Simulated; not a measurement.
An input:

```yaml
crystal:
  lattice:
    - [3.0254019887, 0.0, 0.0]
    - [0.0, 3.0254019887, 0.0]
    - [0.0, 0.0, 3.0254019887]
  atoms:
    - { symbol: Cd, position: [0.0, 0.0, 0.0] }
hamiltonian:
  xc: rpbe
  pseudopotentials:
    kind: paw
    paw:
      Cd: "pseudopotentials/Cd.paw"
basis:
  ecutwfc: 420
  fft_grid_basis: typed
kpoints:
  mp_grid: { grid: [12, 12, 12], shift: [0, 0, 0] }
magnetization:
  spin_polarized: false
scf:
  occupations: { method: fermi_dirac, width: 0.1 }
  lower_state_search: "off"
output:
  stress: true
```

Output

```
Engine: dft, aarch64-unknown-linux-gnu
Pseudopotentials: kind: paw
Pseudopotential: Cd, paw, valence charge 20, recommended cutoff 420 eV (normal) 
Functional definition: RPBE
  parameter kappa = 0.804
  parameter beta = 0.06672455060314922
  exchange = rpbe_x(kappa = kappa, mu = beta*pi^2/3)
  correlation = pbe_c(beta = beta)
Crystal: 1 atoms, lattice volume = 27.692 Å³
Basis set: ecut = 420 eV, 515 PW (Γ)
Bands: 14, of which v1, the nominal top of the filled ones, is band 10 counted from 1 (9 counted from 0)
Symmetry: 48 space group operations
Space group: Pm-3m (ITA 221), of the structure as read, at distance tolerance 3.0e-5 Å
k-points: 84 of 1728
Non-local potential: Cd, projectors of the file, l = 0: 3, l = 1: 2, l = 2: 2, l = 3: 1
PAW form: soft (Blöchl's): semilocal exchange-correlation on the pseudo side does not see the compensation charge
PAW frozen core: Cd, regenerated for the run's functional, and the local potential with it (the file was generated under x = pbe(κ = 0.804, μ = 0.2195149727645171), c = pbe(β = 0.06672455060314922))
PAW one-centre angular grid: Cd, 590 points (default); XC on 64 Gauss nodes
Initial density: superposition of atomic densities (neutral atoms: chi_scale 0, normalization atom), corrected by the library's trained network
Initial wavefunctions: pseudopotential atomic-orbital guess
Functional: x = rpbe, c = pbe(β = 0.06672455060314922)
SCF iter   1: F=—  HF=-8262.589240 eV  |F-HF|=—  |Δ(HF+E_count)|=         —  Δρ=3.85e-3  dr2=3.32e-3  ethr=1.77e-3  ⟨swp⟩=5.4  Hψ=5995  notcnv=0
SCF iter   2: F=—  HF=-8262.588501 eV  |F-HF|=—  |Δ(HF+E_count)|=   7.39e-4  Δρ=1.26e-3  dr2=3.59e-4  ethr=1.66e-5  ⟨swp⟩=2.3  Hψ=2493  notcnv=0
SCF iter   3: F=—  HF=-8262.588457 eV  |F-HF|=—  |Δ(HF+E_count)|=   4.38e-5  Δρ=3.48e-4  dr2=1.06e-5  ethr=1.80e-6  ⟨swp⟩=2.0  Hψ=1657  notcnv=0
SCF iter   4: F=—  HF=-8262.588460 eV  |F-HF|=—  |Δ(HF+E_count)|=   3.43e-6  Δρ=3.93e-5  dr2=3.12e-7  ethr=5.28e-8  ⟨swp⟩=2.1  Hψ=1977  notcnv=0
iter 5 did not close the SCF: its close was put off for the readings that it lacked (scf_convergence_deferred on its scf_iter line)
SCF iter   5: F=-8262.588461 eV  HF=-8262.588461 eV  |F-HF|=3.73e-10  |Δ(HF+E_count)|=   4.17e-7  Δρ=3.57e-6  dr2=3.52e-9  ethr=1.56e-9  ⟨swp⟩=2.1  Hψ=1707  notcnv=0
SCF iter   6: F=-8262.588461 eV  HF=-8262.588461 eV  |F-HF|=4.37e-11  |Δ(HF+E_count)|=   1.37e-9  Δρ=7.42e-7  dr2=1.08e-10  ethr=1.76e-11  ⟨swp⟩=1.4  Hψ=3521  notcnv=0
SCF 1 converged in 6 iterations: F = -8262.588461 eV  dr2 = 1.08e-10
SCF converged after 6 iterations
Free energy (F): -8262.588461 eV
Harris-Foulkes:  -8262.588461 eV  (|F-HF|=4.37e-11)
Internal energy: -8262.571318 eV  (E = F + TS)
E sigma→0 (E₀):  -8262.579889 eV
Entropy (-TS):   -0.017143 eV (-17.143 meV/atom)
Fermi energy:    10.585332 eV
--- Per-component energies (eV) ---
  E_band       = -469.191528
  E_kinetic    = 504.520843
  E_local      = -3414.495709  (includes V_loc(G=0)·N_el)
  E_nonlocal   = 30.802290
  E_hartree    = 1584.944661
  E_xc         = -176.880211
  E_vxc        = -221.297542  (∫ρ·V_xc dr)
  E_paw        = -4090.481655  (= ΣΔE_a)
  E_vpaw       = -538.609988  (= ΣTr[D̂ρ^β])
  E_aug_tail   = 0.000014  (compensation charges beyond the density's cutoff)
  E_ewald      = -2700.869370
  E_core_change = -0.112180  (= ΣΔE_core)
  E_smearing   = -0.017143  (= −TS)
  E_closure    = 0.000000  (closes the sum)
  Σ components = -8262.588461   (vs F -8262.588461, Δ=0.00e0)
--- Stress (GPa, compression-positive) ---
        1.139462       0.000000       0.000000
        0.000000       1.139462       0.000000
        0.000000       0.000000       1.139462
  P = ⅓ Tr σ = 1.1395 GPa (11.395 kbar)
```

Timing: the RPBE equation of state behind this took 1 s of wall time on 2 threads (processor not recorded). The program was a development build.
